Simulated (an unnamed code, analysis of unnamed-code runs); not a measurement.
**monolayer Cu2SO4 with V_O (site 1)**

Question: what does V_O (site 1) cost in monolayer Cu2SO4, which spin state does it take, and where do its states lie against the vacuum level? Model: a cell of 42 host atoms with 1 O taken out, with vacuum above and below.

Calculated with the unnamed code; plane-wave PAW DFT, LDA; supercells relaxed in a periodic cell with vacuum, the primitive cell and the final single points with the Coulomb interaction cut along the normal.

## (1) The structure

The cell holds 41 atoms: 12 Cu, 6 S and 23 O. Cell: a = 11.342 Å, b = 12.816 Å, c = 30.000 Å, α = 90.0°, β = 90.0°, γ = 112.1°. It derives from Cu2SO4 (Cu2SO4 monolayer (from Fddd)), repeated 2×3×1. Vacuum lies along c. Nearest the centre at fractional (0.330, 0.461, 0.471): S10 at 1.48 Å, Cu29 at 1.81 Å, O13 at 2.38 Å, O12 at 2.44 Å, O11 at 2.44 Å, Cu35 at 3.06 Å, O7 at 3.09 Å, O6 at 3.13 Å.

Coordinates:

```xyz
41
Lattice="11.3410 0.1655 0.0000 -4.9998 11.8004 0.0000 0.0000 0.0000 30.0000" Properties=species:S:1:pos:R:3
Cu    0.0000    0.0000   15.7097
Cu   -0.8333    1.9667   14.2903
S     2.0019    2.0081   15.0000
O     1.5539    0.9035   15.8819
O     3.1072    1.5616   14.1181
O     2.4500    3.1128   15.8819
O     0.8967    2.4546   14.1181
Cu   -1.6666    3.9335   15.7097
Cu   -2.4999    5.9002   14.2903
S     0.3353    5.9416   15.0000
O    -0.1127    4.8370   15.8819
O     0.7834    7.0462   15.8819
O    -0.7699    6.3881   14.1181
Cu   -3.3332    7.8669   15.7097
Cu   -4.1665    9.8337   14.2903
S    -1.3313    9.8751   15.0000
O    -1.7793    8.7704   15.8819
O    -0.2260    9.4286   14.1181
O    -0.8832   10.9797   15.8819
O    -2.4365   10.3215   14.1181
Cu    5.6705    0.0828   15.7097
Cu    4.8372    2.0495   14.2903
S     7.6724    2.0909   15.0000
O     7.2244    0.9862   15.8819
O     8.7777    1.6444   14.1181
O     8.1205    3.1955   15.8819
O     6.5672    2.5374   14.1181
Cu    4.0039    4.0162   15.7097
Cu    3.1706    5.9830   14.2903
S     6.0058    6.0244   15.0000
O     5.5578    4.9197   15.8819
O     7.1111    5.5779   14.1181
O     6.4539    7.1290   15.8819
O     4.9006    6.4708   14.1181
Cu    2.3373    7.9497   15.7097
Cu    1.5040    9.9164   14.2903
S     4.3392    9.9578   15.0000
O     3.8912    8.8532   15.8819
O     5.4445    9.5113   14.1181
O     4.7873   11.0625   15.8819
O     3.2340   10.4043   14.1181
```

The cell's shortest repeat is 11.3 Å.

## (2) The perfect sheet

One layer is cut from the bulk crystal and relaxed, atoms and in-plane cell, with the Coulomb interaction cut along the normal so that the layer doesn't feel its images.

cell/input.yaml

```yaml
crystal:
  lattice:
    - [5.903236, 0.0, 0.0]
    - [-1.79691, 4.241023, 0.0]
    - [0.0, 0.0, 25.774454]
  atoms:
    - { symbol: Cu, position: [0.0, 0.0, 0.5301221] }
    - { symbol: Cu, position: [0.0, 0.5, 0.4698779] }
    - { symbol: S, position: [0.5, 0.5, 0.5] }
    - { symbol: O, position: [0.343449, 0.236927, 0.5344227] }
    - { symbol: O, position: [0.656551, 0.393478, 0.4655773] }
    - { symbol: O, position: [0.656551, 0.763073, 0.5344227] }
    - { symbol: O, position: [0.343449, 0.606522, 0.4655773] }
  periodic: [true, true, false]
basis:
  ecutwfc: 420
  xc_grid: 2
hamiltonian:
  xc: lda
kpoints:
  mp_grid: { grid: [8, 8, 1] }
scf:
  occupations: { method: fermi_dirac, width: 0.02 }
  max_iter: 100
relax:
  f_tol: 0.005
  max_steps: 60
  cell: {}
output:
  forces: true
checkpoint:
  write: "../cell.run"
  compress: false
  write_wavefunctions: false
  write_every: 100000
```

Command:

```sh
$ dft run input.yaml --threads 4 --pin off --max-ram 10362MiB --backend cpu --events-out ev --progress --plain --runs-dir out
```

Numbers of over 12 decimals in the logs are rounded to 6 here.

What it wrote:

```text
[... repeated set-up lines and file paths are left out, and long positions are rounded to six places ...]
Warning: crystal.periodic: the lattice vector that does not repeat stood 0.000° off the slab's normal, 25.774 Å along it as the deck builds it. [...]
crystal.periodic: the lattice vector that does not repeat stood 0.000° off the slab's normal, 25.774 Å along it as the deck builds it. [...]
Engine: dft, aarch64-unknown-linux-gnu
Pseudopotentials: kind: paw
Pseudopotential: Cu, paw, valence charge 19, recommended cutoff 420 eV (normal), Cu.paw
Pseudopotential: S, paw, valence charge 6, recommended cutoff 420 eV (normal), S.paw
Pseudopotential: O, paw, valence charge 6, recommended cutoff 420 eV (normal), O.paw
Functional definition: SPW92
  exchange = slater_x
  correlation = pw_c
Crystal: 7 atoms, lattice volume = 684.701 Å³
Basis set: ecut = 420 eV, 13403 PW (Γ), exchange–correlation on 80×64×384 points (8 copies of the dense FFT grid, shifted against one another)
Bands: 41, of which v1, the nominal top of the filled ones, is band 34 counted from 1 (33 counted from 0)
Symmetry: 4 space group operations
Space group: C222 (ITA 21), of the structure as read, at distance tolerance 8.8e-5 Å
k-points: 21 of 64
Non-local potential: Cu, projectors of the file, l = 0: 3, l = 1: 2, l = 2: 3, l = 3: 1
Non-local potential: S, projectors of the file, l = 0: 2, l = 1: 2, l = 2: 2
Non-local potential: O, projectors of the file, l = 0: 2, l = 1: 2, l = 2: 1
PAW form: soft (Blöchl's): semilocal exchange-correlation on the pseudo side does not see the compensation charge
PAW frozen core: Cu, regenerated for the run's functional, and the local potential with it (the file was generated under x = pbe(κ = 0.804, μ = 0.219515), c = pbe(β = 0.066725))
PAW frozen core: S, regenerated for the run's functional, and the local potential with it (the file was generated under x = pbe(κ = 0.804, μ = 0.219515), c = pbe(β = 0.066725))
PAW frozen core: O, regenerated for the run's functional, and the local potential with it (the file was generated under x = pbe(κ = 0.804, μ = 0.219515), c = pbe(β = 0.066725))
PAW one-centre angular grid: Cu, 590 points (default); XC on 64 Gauss nodes
PAW one-centre angular grid: S, 110 points (default); XC on 64 Gauss nodes
PAW one-centre angular grid: O, 110 points (default); XC on 64 Gauss nodes
Initial density: superposition of atomic densities (neutral atoms: chi_scale 0, normalization atom), corrected by the library's trained network
Initial wavefunctions: pseudopotential atomic-orbital guess
Functional: x = slater, c = lda
SCF iter   1: F=—  HF=-16197.153608 eV  |F-HF|=—  |Δ(HF+E_count)|=         —  Δρ=4.91e-3  dr2=1.43e-1  ethr=1.77e-3  ⟨swp⟩=15.8  Hψ=5929  notcnv=0  defer=2
[...]
relax step  13: F+E_penalty+E_count = -16197.49003869 eV  Δ(F+E_penalty+E_count) = +6.007e-3 eV  max|allowed force component| = 2.292e-3 eV/Å  Δτ_max = 0.0000 Å  P = -0.026 N/m  Ω = 613.781 Å³  fix = [c, alpha, beta]  reactions: c -0.000 N/m  stress off target by 4.30e-2 N/m on what of the cell is left free  SCF on the basis re-selected at this cell (its energy is not comparable with the rows above)  (8 SCF iters)
basis re-selected at this cell: Δ(F+E_penalty+E_count) = +6.007e-3 eV, ΔP = -0.031 N/m vs the last step (what re-selecting the basis moved, of the pressure what is left beyond the Pulay correction that the steps carried, after the strain that the cell walked [...]
SCF converged after 8 iterations
Free energy (F): -16197.490039 eV
Harris-Foulkes:  -16197.490039 eV  (|F-HF|=5.46e-12)
Internal energy: -16197.490039 eV  (E = F + TS)
E sigma→0 (E₀):  -16197.490039 eV
Fermi energy:    -4.541538 eV
--- Per-component energies (eV) ---
  E_band       = -2006.464648
  E_kinetic    = 1421.141403
  E_local      = -122450.907610  (includes V_loc(G=0)·N_el)
  E_nonlocal   = 1032.149421
  E_hartree    = 59879.014261
  E_xc         = -559.530737
  E_vxc        = -685.706704  (∫ρ·V_xc dr)
  E_paw        = -4358.381528  (= ΣΔE_a)
  E_vpaw       = -1081.180359  (= ΣTr[D̂ρ^β])
  E_aug_tail   = 0.010382  (compensation charges beyond the density's cutoff)
  E_ewald      = 48837.574166
  E_core_change = 1.440204  (= ΣΔE_core)
  E_smearing   = -0.000000  (= −TS)
  E_closure    = 0.000000  (closes the sum)
  Σ components = -16197.490039   (vs F -16197.490039, Δ=0.00e0)
--- Forces (eV/Å), atoms counted from 1 ---
  atom   1  Cu     0.00000000    -0.00000000     0.00108974
  atom   2  Cu    -0.00000000    -0.00000000    -0.00108974
  atom   3  S      0.00000000     0.00000000     0.00000000
  atom   4  O     -0.00190426     0.00132799    -0.00180860
  atom   5  O      0.00037056     0.00229182     0.00180860
  atom   6  O      0.00190426    -0.00132799    -0.00180860
  atom   7  O     -0.00037056    -0.00229182     0.00180860
  max |Σ_I F_I| component: 6.94e-18 eV/Å
--- 2D stress c σ (N/m, compression-positive) ---
       -0.013757       0.012376      -0.000000
        0.012376      -0.037723       0.000000
       -0.000000       0.000000      -0.000000
  P = ½ c Tr σ = -0.0257 N/m
--- Relaxed structure (11 steps of the walk, 10 accepted, 2 SCFs on fresh bases) ---
  F+E_penalty+E_count = -16197.49003869 eV   max|allowed force component| = 2.292e-3 eV/Å   (the final SCF, on the basis selected at the relaxed cell)
  cell:  # Å, volume = 613.7808 Å³
    - [5.670482, 0.082766, 0]
    - [-1.666600, 3.933470, 0]
    - [0, 0, 27.348905]
  atoms:
    - { symbol: Cu, position: [0, 0, 0.497164] }
    - { symbol: Cu, position: [0, 0.5, 0.445267] }
    - { symbol: S, position: [0.5, 0.500000, 0.471215] }
    - { symbol: O, position: [0.339438, 0.222549, 0.503463] }
    - { symbol: O, position: [0.660562, 0.383111, 0.438968] }
    - { symbol: O, position: [0.660562, 0.777451, 0.503463] }
    - { symbol: O, position: [0.339438, 0.616889, 0.438968] }
```

Elapsed: 2.3 min, on 4 threads of Arm Neoverse V2, shared host; peak memory 1.1 GiB.

The in-plane vectors went from 5.903 and 4.606 Å, as in the bulk, to 5.671 and 4.272 Å; the layer is 1.76 Å thick between its outer atoms.

## (3) Does the sheet stay flat and symmetric?

The defect-free supercell is relaxed from atoms displaced by 0.08 Å at random. A buckling or a charge-density wave of the sheet itself would otherwise be counted to the defect.

pristine.relax/input.yaml

```yaml
crystal:
  lattice:
    - [11.3409649376, 0.1655313725, 0.0]
    - [-4.999801168, 11.8004102966, 0.0]
    - [0.0, 0.0, 14.0]
  atoms:
    - { symbol: Cu, position: [0.0, 0.0, 0.5506908112] }
    - { symbol: Cu, position: [0.0, 0.1666666667, 0.4493091888] }
    - { symbol: S, position: [0.25, 0.1666666667, 0.5] }
    - { symbol: O, position: [0.1697188051, 0.0741830307, 0.5629950048] }
[... 32 atom lines left out ...]
    - { symbol: Cu, position: [0.5, 0.8333333333, 0.4493091888] }
    - { symbol: S, position: [0.75, 0.8333333333, 0.5] }
    - { symbol: O, position: [0.6697188051, 0.7408496974, 0.5629950048] }
    - { symbol: O, position: [0.8302811949, 0.794370494, 0.4370049952] }
    - { symbol: O, position: [0.8302811949, 0.9258169693, 0.5629950048] }
    - { symbol: O, position: [0.6697188051, 0.8722961727, 0.4370049952] }
basis:
  ecutwfc: 420
  xc_grid: 2
hamiltonian:
  xc: lda
kpoints:
  mp_grid: { grid: [2, 1, 1] }
scf:
  occupations: { method: fermi_dirac, width: 0.01 }
  max_iter: 100
output:
  forces: true
relax:
  f_tol: 0.015
  max_steps: 100
  random_displacement: { amplitude: 0.08, seed: 8909 }
```

What it wrote:

```text
[...]
Crystal: 42 atoms, lattice volume = 1885.179 Å³
Basis set: ecut = 420 eV, 36867 PW (Γ), exchange–correlation on 160×180×192 points (8 copies of the dense FFT grid, shifted against one another)
Bands: 246, of which v1, the nominal top of the filled ones, is band 204 counted from 1 (203 counted from 0)
Symmetry: 1 space group operations
k-points: 2
[...]
SCF iter   1: F=—  HF=-97182.475711 eV  |F-HF|=—  |Δ(HF+E_count)|=         —  Δρ=7.60e-3  dr2=1.00e0  ethr=1.77e-3  ⟨swp⟩=8.0  Hψ=2436  notcnv=0  defer=49
[...]
SCF iter   9: F=-97182.160307 eV  HF=-97182.160305 eV  |F-HF|=1.89e-6  |Δ(HF+E_count)|=   3.07e-6  Δρ=1.52e-5  dr2=3.85e-6  ethr=1.38e-9  ⟨swp⟩=2.0  Hψ=1734  notcnv=0
SCF 1 converged in 9 iterations: F = -97182.160307 eV  dr2 = 3.85e-6
[...]
- { symbol: O, position: [0.330214, 0.589698, 0.561619] }
    - { symbol: O, position: [0.169838, 0.537427, 0.435483] }
    - { symbol: Cu, position: [-0.000459, 0.664071, 0.549425] }
    - { symbol: Cu, position: [0.000484, 0.832485, 0.449932] }
    - { symbol: S, position: [0.249934, 0.831171, 0.500823] }
[...]
- { symbol: Cu, position: [0.499849, -0.002187, 0.551213] }
    - { symbol: Cu, position: [0.498723, 0.163368, 0.448826] }
    - { symbol: S, position: [0.749243, 0.164474, 0.498601] }
[...]
- { symbol: Cu, position: [0.499512, 0.331545, 0.548626] }
    - { symbol: Cu, position: [0.499758, 0.498149, 0.446834] }
    - { symbol: S, position: [0.749710, 0.497952, 0.496875] }
[...]
- { symbol: Cu, position: [0.499937, 0.663998, 0.549707] }
    - { symbol: Cu, position: [0.499811, 0.831488, 0.449414] }
    - { symbol: S, position: [0.749840, 0.831561, 0.500063] }
    - { symbol: O, position: [0.669568, 0.738353, 0.562414] }
    - { symbol: O, position: [0.830897, 0.793648, 0.436963] }
    - { symbol: O, position: [0.829378, 0.923699, 0.563680] }
    - { symbol: O, position: [0.669526, 0.870525, 0.437117] }
[key lines of the parts left out:]
SCF converged after 3 iterations
Free energy (F): -97184.938203 eV
Fermi energy:    -0.999785 eV
```

Elapsed: 75 s, on 4 threads; peak memory 4 GiB; 4.9 min of CPU time.

At a 2×1×1 Γ-centred mesh the symmetric supercell lies within 1 meV an atom of the primitive cell's dense mesh.

It returns to the energy of the symmetric cell, so the symmetric sheet is kept as the host.

## (4) Band edges against the vacuum level

With the interaction cut along the normal, the potential far from the sheet is the zero of energy, so band edges and defect states of different cells share one scale, as long as a cell has no dipole along the normal.

host/input.yaml

```yaml
crystal:
  lattice:
    - [5.6704824688, 0.0827656862, 0.0]
    - [-1.6666003893, 3.9334700989, 0.0]
    - [0.0, 0.0, 30.0]
  atoms:
    - { symbol: Cu, position: [0.0, 0.0, 0.5236557119] }
    - { symbol: Cu, position: [0.0, 0.5, 0.4763442881] }
    - { symbol: S, position: [0.5, 0.5, 0.5] }
    - { symbol: O, position: [0.3394376102, 0.2225490921, 0.5293976689] }
    - { symbol: O, position: [0.6605623898, 0.3831114819, 0.4706023311] }
    - { symbol: O, position: [0.6605623898, 0.7774509079, 0.5293976689] }
    - { symbol: O, position: [0.3394376102, 0.6168885181, 0.4706023311] }
  periodic: [true, true, false]
basis:
  ecutwfc: 420
  xc_grid: 2
hamiltonian:
  xc: lda
kpoints:
  mp_grid: { grid: [4, 3, 1] }
  band_path: { path: [VBM, CBM], npoints: 1 }
scf:
  occupations: { method: fixed }
  max_iter: 100
output:
  forces: true
  eigenvalues: true
  write_potential: true
  volumetric_format: npy
```

What it wrote:

```text
[...]
Warning: crystal.symmetry: narrowed to the stabiliser of the k-point mesh — unitary ops 4 → 2; [...]
[...]
Crystal: 7 atoms, lattice volume = 673.278 Å³
Basis set: ecut = 420 eV, 13167 PW (Γ), exchange–correlation on 80×60×432 points (8 copies of the dense FFT grid, shifted against one another)
Bands: 41, of which v1, the nominal top of the filled ones, is band 34 counted from 1 (33 counted from 0)
Symmetry: 2 space group operations
k-points: 7 of 12
[...]
SCF iter   1: F=—  HF=-16197.542248 eV  |F-HF|=—  |Δ(HF+E_count)|=         —  Δρ=5.12e-3  dr2=1.61e-1  ethr=1.77e-3  ⟨swp⟩=7.4  Hψ=1448  notcnv=0  defer=35
[...]
SCF iter   9: F=-16197.489689 eV  HF=-16197.489689 eV  |F-HF|=4.96e-8  |Δ(HF+E_count)|=  5.80e-10  Δρ=4.05e-6  dr2=7.45e-8  ethr=1.47e-10  ⟨swp⟩=12.9  Hψ=2532  notcnv=0
SCF 1 converged in 9 iterations: F = -16197.489689 eV  dr2 = 7.45e-8
[...]
NSCF: frozen V_eff on 20 k-points
[...]
SCF converged after 9 iterations
Free energy (F): -16197.489689 eV
[...]
Internal energy: -16197.489689 eV  (E = F + TS)
E sigma→0 (E₀):  -16197.489689 eV
Fermi energy:    -5.681605 eV
[...]
--- Forces (eV/Å), atoms counted from 1 ---
  atom   1  Cu     0.00000000     0.00000000     0.00274703
  atom   2  Cu    -0.00000000    -0.00000000    -0.00266828
  atom   3  S      0.00000000     0.00000000     0.00001960
  atom   4  O     -0.00111383     0.00285596    -0.00153591
  atom   5  O     -0.00142091     0.00286339     0.00147543
  atom   6  O      0.00111383    -0.00285596    -0.00153591
  atom   7  O      0.00142091    -0.00286339     0.00147543
  max |Σ_I F_I| component: 2.26e-5 eV/Å
--- Band table (eV; the first three rows and the last of 7) ---
[...]
[... further k-points left out ...]
  ° read free of the cell's end (the report's vacuum.weakly_bound_levels)
  °? not known for the slab's own: over its row's bound_up_to_ev there, or no deeper under its free states than its continued_xc_part_ev in size
```

The job ended after 24 s (4 threads; peak memory 1.1 GiB).

The band edges were searched for over the zone, on the density of this mesh. The valence top lies 5.68 eV and the conduction bottom 3.40 eV below the vacuum level: a gap of 2.28 eV.

(Part 1 of 3 ends here.)

[Logs are printed without paths, hosts, clocks, repeated set-up lines and the standing remarks that a program may print on its own settings, such as how far it seeks lower states.]

[Hosts, paths, dates, database ids (printed as entryN), source tags and the programs' standing remarks are cut or masked in the printed files.]

[Maps of the electrostatic potential energy from the unnamed code leave out the sawtooth potential of an applied field or a dipole correction, so their vacuum need not be flat.]
